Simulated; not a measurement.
Input

```yaml
crystal:
  lattice:
    - [14.0, 0.0, 0.0]
    - [0.0, 14.4, 0.0]
    - [0.0, 0.0, 14.8]
  atoms:
    - { symbol: Mn, position: [0.5, 0.5, 0.5], spin: 7.0 }
  symmetry: { detect: false, time_reversal: true }
hamiltonian:
  xc: r2scan
  pseudopotentials:
    kind: paw
    paw:
      Mn: "pseudopotentials/Mn.paw"
basis:
  ecutwfc: 500
  fft_grid_basis: typed
kpoints:
  mp_grid: { grid: [1, 1, 1], shift: [0, 0, 0] }
magnetization:
  spin_polarized: true
scf:
  occupations: { method: fermi_dirac, width: 0.01 }
output:
  write_density: true
  write_potential: true
  elf: true
  volumetric_format: npy
```

Terminal output

```
Warning: where an SCF of this run starts from atoms to list the orders of its open shells, Mn (site 0, from 0) starts with 5.00 μB on its 3d shell, in the place of the 7.00 μB that the deck gives it: its open shells can hold no more by Hund's first rule. To start from spheres of the given moment, type scf.initial_density.shell_occupations: []
Engine: dft, aarch64-unknown-linux-gnu
Pseudopotentials: kind: paw
Pseudopotential: Mn, paw, valence charge 15, recommended cutoff 500 eV (meta_gga) 
Functional definition: r2SCAN
  parameter k0 = 0.174
  parameter k1 = 0.065
  parameter a1 = 4.9479
  exchange = r2scan_x(k0 = k0, k1 = k1, a1 = a1)
  correlation = r2scan_c
Crystal: 1 atoms, lattice volume = 2983.680 Å³
Basis set: ecut = 500 eV, 75747 PW (Γ), exchange–correlation on 432×432×432 points (64 copies of the dense FFT grid, shifted against one another)
Bands: 15, of which v1, the nominal top of the filled ones, is band 8 counted from 1 (7 counted from 0)
Symmetry: 1 space group operations
k-points: 1
Non-local potential: Mn, projectors of the file, l = 0: 3, l = 1: 2, l = 2: 3, l = 3: 1
PAW form: soft (Blöchl's): semilocal exchange-correlation on the pseudo side does not see the compensation charge
PAW frozen core: Mn, regenerated for the run's functional (the file was generated under x = pbe(κ = 0.804, μ = 0.2195149727645171), c = pbe(β = 0.06672455060314922))
PAW one-centre angular grid: Mn, 590 points (default); XC on 160 Gauss nodes
Initial density: superposition of atomic densities (neutral atoms: chi_scale 0, normalization atom)
Starting moments: Σ|m| = 7 μB on 1 of 1 site
Initial wavefunctions: pseudopotential atomic-orbital guess
Functional: x = r2scan, c = r2scan; τ floored in thin density (d = 2e-4 eV/Å³)
iter 1 solved again at ethr=1.21e-3 eV; its pass at ethr=3.10e-3 eV (dr2=1.81e-1 eV) is discarded
SCF iter   1: F=—  HF=-3900.851958 eV  |F-HF|=—  |Δ(HF+E_count)|=         —  Δρ=3.60e-3 (↑3.60e-3 ↓4.12e-4)  dr2=2.34e-1  dr2_τ=3.41e-4  dr2_m=1.02e-1  M=5.000 μB ∫|m|=5.115 μB  β_m=1.00  ethr=1.21e-3  ⟨swp⟩=1.5  Hψ=264  notcnv=0
Mixer restart at iter 1: flushing history
spin=Collinear: Resta preconditioning applied to the charge; magnetization (m = ρ↑ − ρ↓) channel mixes plain (no charge-response kernel on spin).
SCF iter   2: F=—  HF=-3900.726731 eV  |F-HF|=—  |Δ(HF+E_count)|=         —  Δρ=9.61e-4 (↑2.74e-4 ↓9.61e-4)  dr2=1.46e-2  dr2_τ=1.65e-3  dr2_m=9.59e-3  M=5.000 μB ∫|m|=5.146 μB  β_m=1.00  ethr=1.21e-3  ⟨swp⟩=3.5  Hψ=68  notcnv=0
SCF iter   3: F=—  HF=-3900.760783 eV  |F-HF|=—  |Δ(HF+E_count)|=   3.41e-2  Δρ=2.67e-4 (↑1.24e-4 ↓2.67e-4)  dr2=3.18e-3  dr2_τ=1.25e-4  dr2_m=2.83e-4  M=5.000 μB ∫|m|=5.167 μB  β_m=1.00  ethr=9.76e-5  ⟨swp⟩=4.5  Hψ=87  notcnv=0  defer=1  κ⁻¹=1.0e0(r=1)
SCF iter   4: F=—  HF=-3900.768622 eV  |F-HF|=—  |Δ(HF+E_count)|=   7.84e-3  Δρ=1.05e-4 (↑1.05e-4 ↓9.11e-5)  dr2=9.57e-4  dr2_τ=2.81e-5  dr2_m=1.14e-5  M=5.000 μB ∫|m|=5.180 μB  β_m=1.00  ethr=2.12e-5  ⟨swp⟩=6.5  Hψ=88  notcnv=0  defer=1  κ⁻¹=1.3e-2(r=2)
SCF iter   5: F=—  HF=-3900.771636 eV  |F-HF|=—  |Δ(HF+E_count)|=   3.01e-3  Δρ=3.36e-5 (↑3.36e-5 ↓1.38e-5)  dr2=7.42e-5  dr2_τ=1.10e-6  dr2_m=7.36e-6  M=5.000 μB ∫|m|=5.189 μB  β_m=1.00  ethr=6.38e-6  ⟨swp⟩=6.5  Hψ=93  notcnv=0  defer=2  κ⁻¹=1.7e-3(r=3)
SCF iter   6: F=—  HF=-3900.771803 eV  |F-HF|=—  |Δ(HF+E_count)|=   1.67e-4  Δρ=1.13e-5 (↑1.05e-5 ↓1.13e-5)  dr2=9.14e-6  dr2_τ=5.05e-7  dr2_m=7.67e-7  M=5.000 μB ∫|m|=5.187 μB  β_m=1.00  ethr=4.95e-7  ⟨swp⟩=5.0  Hψ=78  notcnv=0  defer=3  κ⁻¹=3.7e-4(r=4)
SCF iter   7: F=—  HF=-3900.771836 eV  |F-HF|=—  |Δ(HF+E_count)|=   3.23e-5  Δρ=3.42e-6 (↑3.42e-6 ↓3.27e-6)  dr2=1.90e-6  dr2_τ=2.75e-8  dr2_m=1.10e-7  M=5.000 μB ∫|m|=5.185 μB  β_m=1.00  ethr=6.09e-8  ⟨swp⟩=4.0  Hψ=75  notcnv=0  defer=3  κ⁻¹=9.8e-5(r=5)
SCF iter   8: F=—  HF=-3900.771839 eV  |F-HF|=—  |Δ(HF+E_count)|=   3.47e-6  Δρ=1.41e-6 (↑1.41e-6 ↓7.07e-7)  dr2=5.66e-8  dr2_τ=2.73e-10  dr2_m=1.43e-8  M=5.000 μB ∫|m|=5.184 μB  β_m=1.00  ethr=1.26e-8  ⟨swp⟩=3.0  Hψ=69  notcnv=0  defer=3  κ⁻¹=4.5e-6(r=6)
SCF iter   9: F=-3900.771839 eV  HF=-3900.771839 eV  |F-HF|=2.17e-7  |Δ(HF+E_count)|=   9.13e-8  Δρ=4.16e-7 (↑4.16e-7 ↓1.64e-7)  dr2=4.34e-9  dr2_τ=1.29e-10  dr2_m=6.16e-10  M=5.000 μB ∫|m|=5.185 μB  ethr=3.77e-10  ⟨swp⟩=14.0  Hψ=209  notcnv=0
SCF 1 converged in 9 iterations: F = -3900.771839 eV  dr2 = 4.34e-9
iteration 9: the least curvature of the free energy that was read at this close is 0.311 (0.377 in the run's own bands): not negative
WARN: The output density's exchange-correlation potential varies sharply where the density is thin. Do not read a vacuum level from v_tot or v_xc, or from such a field of the output density. On a cell that repeats whose density bears no net charge and no dipole along the vacuum's axis use v_es (v_loc + v_h of the components); under efield.dipole_correction with no amplitude use v_es + v_field, which holds any external_charges[].barrier, or the levels of the report's work_function block, which leave it out; under a non-zero efield.amplitude the vacuum is tilted and has no level; on a cell that repeats and bears such a dipole with no correction it is tilted too, and efield.dipole_correction with no amplitude gives each side of its ramp a level where efield: is served; in a cell that repeats whose density bears a net charge (total_charge, or a fill off its count) it is curved and has none; of a slab under crystal.periodic whose density bears no net charge use v_es, which has a level on each side, short of where the two are joined; of another it falls or rises all the way out and has none; of a slab beside external_charges read slab_vacuum_level instead, which it has where they leave it neutral. The grid or the basis barely resolves most such structure, and the values can differ between equally converged runs; as a rule a tighter scf.convergence.dr2_threshold does not remove it. Where the density itself ripples (under the LDA too) a higher basis.ecutwfc lessens it. The files hold the spikes' plane waves up to the density's cutoff. Files: v_tot_of_output_density and the like, and their columns of v_z.tsv (output.write_potential); v_xc_of_output_density and the like, and their columns of v_comp_z.tsv (output.write_potential_components). Measured: with its Gaussian average of σ = 0.25 Å subtracted twice, the exchange-correlation potential is over 0.1 eV at 580491 of the grid points where the equally averaged density (valence and model cores) is under 1e-3 e/Å³, and 22.2 eV at the most among them, at an averaged density of 5.4e-5 e/Å³. The input density's (outcome.potential() and, of a run that writes arrays, v_tot and v_xc) is over 0.1 eV, so measured, at 751271 points of its own thin density, 27.0 eV at the most. See output.write_potential in the manual, Limitations
this state was not tested for a lower state beside it, because the mixer in use, unlike msr1, does not test its closes by its own steps (another_mixer; see scf.mixing.algorithm and scf.lower_state_search)
SCF converged after 9 iterations
Magnetization: 5.0000 μB (10.0000 up, 5.0000 down)
Absolute magnetization: 5.1848 μB (∫|ρ↑−ρ↓|, with the PAW one-centre terms)
Spin contamination: 0.0307 ħ² per cell (⟨S²⟩ above its minimum at these occupations)
Per-site moments (μB) at R_I (Å): [(5.000070886892714, 5.775)]
Free energy (F): -3900.771839 eV
Harris-Foulkes:  -3900.771839 eV  (|F-HF|=2.17e-7)
Internal energy: -3900.771839 eV  (E = F + TS)
E sigma→0 (E₀):  -3900.771839 eV
Fermi energy:    -3.549814 eV
--- Per-component energies (eV) ---
  E_band       = -558.136058
  E_kinetic    = 288.626565
  E_local      = -4776.361681  (includes V_loc(G=0)·N_el)
  E_nonlocal   = 256.292386
  E_hartree    = 2068.652040
  E_xc         = -101.894319
  E_vxc        = -151.324382  (∫ρ·V_xc dr)
  E_paw        = -1316.783979  (= ΣΔE_a)
  E_vpaw       = -324.286143  (= ΣTr[D̂ρ^β])
  E_aug_tail   = -0.000004  (compensation charges beyond the density's cutoff)
  E_vtau       = 11.609237  (kinetic-family band-sum trace: ∫τ·v_τ [+ j·A + Jᵃ·Aᵃ] dr)
  E_ewald      = -319.019804
  E_core_change = -0.283043  (= ΣΔE_core)
  E_smearing   = -0.000000  (= −TS)
  E_closure    = 0.000000  (closes the sum)
  Σ components = -3900.771839   (vs F -3900.771839, Δ=0.00e0)
--- Band table (eV) ---
  k-point 0 ↑: bands = ["-90.8641", "-58.3128", "-58.3128", "-58.3128", "-8.5992", "-8.5992", "-8.5992", "-8.5992", "-8.5992", "-5.6455", "-1.1599", "-1.1595", "-1.1591", "0.1324", "0.7715"]
  k-point 0 ↓: bands = ["-84.2212", "-51.6770", "-51.6770", "-51.6770", "-4.4399", "-2.6437", "-2.6437", "-2.6437", "-2.6437", "-2.6436", "-1.0586", "-1.0579", "-1.0570", "0.1441", "0.7832"]
```

Command:

```sh
dft run input.yaml --threads 4 --pin off --max-ram 8192MiB --backend cpu --events-out ev --progress --plain --runs-dir out
```

On 4 threads of Arm Neoverse V1 (shared host) this took about 860 s of wall time and 3400 s of CPU time, with 5.6 GiB at the peak.
